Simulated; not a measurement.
This input for ThSi in the FeB-type structure was spoiled on purpose:

```yaml
crystal:
  lattice:
    - [7.9239293736, 0.0, 0.0]
    - [0.0, 4.1573316375, 0.0]
    - [0.0, 0.0, 5.8996461092]
  atoms:
    - { symbol: Th, position: [0.8202495778, 0.25, 0.1242680722] }
    - { symbol: Th, position: [0.3202495778, 0.25, 0.3757319278] }
    - { symbol: Th, position: [0.1797504222, 0.75, 0.8757319278] }
    - { symbol: Th, position: [0.6797504222, 0.75, 0.6242680722] }
    - { symbol: Si, position: [-0.0381878036, 0.25, 0.6282177568] }
    - { symbol: Si, position: [0.4618121964, 0.25, 0.8717822432] }
    - { symbol: Si, position: [1.0381878036, 0.75, 0.3717822432] }
    - { symbol: Si, position: [0.5381878036, 0.75, 0.1282177568] }
basis:
  ecutwfc: 420
  ecutrho_ratio: 4
kpoints:
  mp_grid: { grid: [4, 8, 6] }
hamiltonian:
  xc: pbe
  pseudopotentials: { kind: nc }
scf:
  occupations: { method: gaussian, width: 0.05 }
  max_iter: 100
output:
  forces: true
  stress: true
magnetization:
  spin_polarized: true
  spin_orbit: true
```

Launched as:
```sh
dft run input.yaml --threads 4 --pin off --max-ram 8192MiB --backend cpu --events-out ev --progress --plain --runs-dir out
```

Question: What is wrong with it?

Answer: Spin-orbit coupling on scalar files. Against the sound input: magnetization: {"spin_polarized": true, "spin_orbit": true}; hamiltonian.pseudopotentials: {"kind": "nc"} (the cap on iterations is only a precaution).

What the program printed:

```
Error: 2 input errors — fix all and re-run
  1. inconsistent input (magnetization.spin_orbit, magnetization.noncollinear): true requires noncollinear: true — spin–orbit coupling acts on 2-spinor wavefunctions; set both flags
  2. inconsistent input (magnetization.spin_orbit, hamiltonian.pseudopotentials.kind): true requires a fully-relativistic hamiltonian.pseudopotentials.kind (nc_fr or paw_fr), or kind: all_electron without datasets and paw, which then solves Dirac's equation on LAPW. paw_fr resolves this project's PAW files (source: dft) by j as it reads them
```

The input was refused before any iteration. It ran for 0.03 s on 4 threads of Arm Neoverse V1, on a shared host, peak memory 0.031 GiB. The run before the change (PBE, 420 eV, 4×8×6 mesh) gave:

| run | P (GPa) | gap on the mesh (eV) | cell moment (μB) | largest force component (eV/Å) |
| --- | --- | --- | --- | --- |
| sound | 0.0 | metal | – | 0.002 |

The start was a prototype's sites filled with these elements; the Crystallography Open Database holds the compound in this structure.
